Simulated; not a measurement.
# LaP (rocksalt): other levels of theory at one geometry

The task here is to estimate one member of a computed series from the others.

Program: an electronic-structure code. Level of theory: DFT at several levels, plane waves, PAW. These are calculated values, not measurements.

1 further run of the same task is left out (it didn't finish).

## The structure to begin with

It takes space group Fm-3m (No. 225, cubic). Conventional cell: a = 6.053 Å, b = 6.053 Å, c = 6.053 Å, α = 90.00°, β = 90.00°, γ = 90.00°. La (site symmetry m-3m) has 6 P at 3.03 Å as nearest neighbours. Around P (site symmetry m-3m) lie 6 La at 3.03 Å.

Structure file:

```cif
data_structure
_symmetry_space_group_name_H-M 'P 1'
_symmetry_Int_Tables_number 1
_cell_length_a 4.2802
_cell_length_b 4.2802
_cell_length_c 4.2802
_cell_angle_alpha 60.000
_cell_angle_beta 60.000
_cell_angle_gamma 60.000
_cell_volume 55.45
loop_
_atom_site_label
_atom_site_type_symbol
_atom_site_fract_x
_atom_site_fract_y
_atom_site_fract_z
_atom_site_occupancy
La1 La 0.50000 0.50000 0.50000 1
P1 P 0.00000 0.00000 0.00000 1
```

This cell comes from an earlier session at PBE: 27.723 Å³/atom at 0.01 GPa, on a 10×10×10 mesh, no gap.

Levels to run: PBE+SOC; r²SCAN; PBEsol; LDA. Hardware: 2 threads of Arm Neoverse N1, shared host.

Set-up of the first run:

The input, input.yaml:

```yaml
crystal:
  lattice:
    - [0.0, 3.0265318029, 3.0265318029]
    - [3.0265318029, 0.0, 3.0265318029]
    - [3.0265318029, 3.0265318029, 0.0]
  atoms:
    - { symbol: La, position: [0.5, 0.5, 0.5] }
    - { symbol: P, position: [0.0, 0.0, 0.0] }
basis:
  ecutwfc: 420
  ecutrho_ratio: 4
kpoints:
  mp_grid: { grid: [10, 10, 10] }
hamiltonian:
  xc: pbe
scf:
  occupations: { method: gaussian, width: 0.05 }
output:
  forces: true
  stress: true
  eigenvalues: true
  populations: true
  hubbard: { sites: [{ species: La, l: f }] }
  dos: { projected: true, de: 0.02 }
  write_density: true
  write_potential: true
  elf: true
  volumetric_format: npy
magnetization:
  noncollinear: true
  spin_orbit: true
```

Started as:

```bash
$ dft run input.yaml --threads 2 --pin off --max-ram 3072MiB --backend cpu --events-out ev --progress --plain --runs-dir out
```

Steps of the session up to this table: PBE+SOC; r²SCAN; PBEsol; LDA.

One table of the session follows, with a row left open; its other results are not shown here.

| level | pressure (GPa) |
| --- | --- |
| PBE | 0.0 |
| LDA | ? |
| PBEsol | -2.7 |
| PBE+SOC | 0.0 |
| r²SCAN | 0.7 |

**Question.** Estimate the row for LDA.

**Answer.** pressure (GPa): -4.1. In the column «pressure (GPa)» it is the lowest.

The pressure runs from -4.1 GPa (LDA) to 0.7 GPa (r²SCAN); a negative pressure means that level wants a smaller cell, a positive one a larger cell. The gap is widest with r²SCAN (0.08 eV) and closes with PBE, LDA, PBEsol, PBE+SOC. Total energies of different levels have different zeros and can't be compared.

Wall time of the runs with 2 atoms in the input: LDA single point, 2.6 s; PBEsol single point, 2.6 s; r2SCAN single point, 7.1 s; PBE single point, 12 s; PBE single point with spin-orbit coupling, 17 s. They ran on 2 threads of Arm Neoverse N1. This isn't a like-for-like benchmark. The machines were shared, so the times are rough. The program was a development build.
